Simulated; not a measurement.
Theory: DFT PBE, scalar-relativistic, plane waves, PAW. All cells share a 420 eV cutoff and Γ-centred k meshes spaced about 0.3 Å⁻¹ or finer (0.25 for metals, 2π included). No spin polarisation.

Temperature and zero-point effects are left out.

Two relaxed structures of Y2Hf2F:

1.

```
CELL_PARAMETERS angstrom
1.67164 0.96512 11.34743
-1.67164 0.96512 11.34743
0.00000 -1.93024 11.34743
ATOMIC_POSITIONS crystal
Y 0.61374 0.61374 0.61374
Y 0.38626 0.38626 0.38626
Hf 0.13001 0.13001 0.13001
Hf 0.86999 0.86999 0.86999
F 0.00000 0.00000 0.00000
```

2.

```
CELL_PARAMETERS angstrom
3.44098 0.00000 0.00000
0.00000 2.04567 9.20851
0.00000 -2.04567 9.20851
ATOMIC_POSITIONS crystal
Y 0.50000 0.09493 0.09493
Y 0.00000 0.88364 0.88364
Hf 0.50000 0.27670 0.27670
Hf 0.00000 0.70408 0.70408
F 0.00000 0.00730 0.00730
```

Question: Which would you expect to be lower, and how large is the difference?

Answer: Cell 2 is lower, by 51 meV/atom. Cell 1 has space group R-3m (No. 166), 22.0 Å³/atom and no gap on its mesh; cell 2 has space group Amm2 (No. 38), 25.9 Å³/atom and no gap. Counting Hf or Y atoms around F (for each partner element, those within 1.25 times its shortest distance or 1.15 times the sum of covalent radii, where it is the nearest in units of that sum or under 1.3), cell 1 has F 6 and cell 2 has F 3. The lower one is the more open, so pressure narrows the difference. In cell 1, around Y lie 3 F at 2.64 Å, 3 Hf at 3.26 Å, 6 Y at 3.34 Å and 3 Y at 4.09 Å; Hf has 9 Hf at 3.15–3.34 Å and 3 Y at 3.26 Å; F has 6 Y at 2.64 Å and 6 F at 3.34 Å. In cell 2, around Y on its first site lie 2 F at 2.36 Å, 5 Hf at 3.34–3.35 Å, 2 Y at 3.44 Å and 4 Y at 4.09–4.25 Å; Hf on its first site is surrounded by 4 Hf at 2.99 Å, 5 Y at 3.32–3.35 Å and 2 Hf at 3.44 Å; F is surrounded by 3 Y at 2.28–2.36 Å; 2 more sites not described. Both come from trial cells of a structure search.

Spin–orbit coupling, which can matter for Hf, is left out. A magnetic state wasn't ruled out in cells without spin, among them Amm2. Cell 2 has imaginary phonons (to 46i cm⁻¹ on its k mesh, which matters in a metal), so it may be a saddle point. Other cells relaxed within their symmetry can be saddle points.

Wall-clock times, where recorded: PBE cell relaxation (2 runs, 5 atoms), 4.5 to 6.7 min each on one thread; PBE phonon run, 24 min on 3 threads. They ran on Intel Xeon Platinum 8259CL (Skylake/Cascade Lake). Launch command of the longest: `dft run input.yaml --threads 3 --pin off --max-ram 7680MiB --backend cpu --events-out ev --progress --plain --runs-dir out`. Each time covers all that its run computed. The hosts were shared with other jobs. The program was a development build.
